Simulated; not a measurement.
Computed with DFT PBE, scalar-relativistic, plane waves, PAW. All cells share a 420 eV cutoff and Γ-centred k meshes spaced about 0.3 Å⁻¹ or finer (0.25 for metals, 2π included). No spin polarisation.

These are static total energies at zero pressure.

Two forms of SnGe2 were relaxed alike.

A.

```
Sn Ge
1.0
     4.27829    0.00000    0.00000
    -2.13914    3.70511    0.00000
     0.00000    0.00000   10.65471
Sn Ge
2 4
Direct
  0.33333 0.66667 0.55953
  0.66667 0.33333 0.44047
  0.00000 0.00000 0.88220
  0.33333 0.66667 0.81151
  0.00000 0.00000 0.11780
  0.66667 0.33333 0.18849
```

B.

```
Sn Ge
1.0
     4.29229    0.00000    0.00000
    -2.14614    3.71723    0.00000
     0.00000    0.00000   10.53351
Sn Ge
2 4
Direct
  0.00000 0.00000 0.86360
  0.00000 0.00000 0.13640
  0.33333 0.66667 0.77339
  0.66667 0.33333 0.22661
  0.33333 0.66667 0.53630
  0.66667 0.33333 0.46370
```

Problem. Which arrangement of the elements on these sites is preferred, and by what margin?

Solution. B is lower, by 51 meV/atom. The two share one framework of sites and differ in which element sits where. A has Sn and Ge ordered on diamond sites, space group P-3m1 (No. 164), 28.1 Å³/atom and no gap on its mesh; B has Sn and Ge ordered on diamond sites, space group P-3m1 (No. 164), 28.0 Å³/atom and no gap. Counting Ge atoms around Sn (those within 1.25 times the shortest such distance or 1.15 times the sum of covalent radii), A has Sn 1 and B has Sn 3. Even the lower one lies +0.04 eV/atom against the reference forms of the elements (uncorrected), so neither is stable at this level. Both come from invented guesses.

The zero gap of P-3m1 at 28.1 Å³/atom, P-3m1 at 28.0 Å³/atom may come from the functional, which often closes small gaps.

Wall-clock times, where recorded: PBE cell relaxation (10 runs, 3 to 6 atoms), 31 s to 15 min each on one thread; PBE phonon run, 24 min on 3 threads. They ran on Intel Xeon at 2.5 GHz (Skylake/Cascade Lake). Launch command of the longest: `dft run input.yaml --threads 3 --pin off --max-ram 7680MiB --backend cpu --events-out ev --progress --plain --runs-dir out`. The times give a sense of scale, and aren't a controlled comparison. The hosts were shared, and the program was a development build.
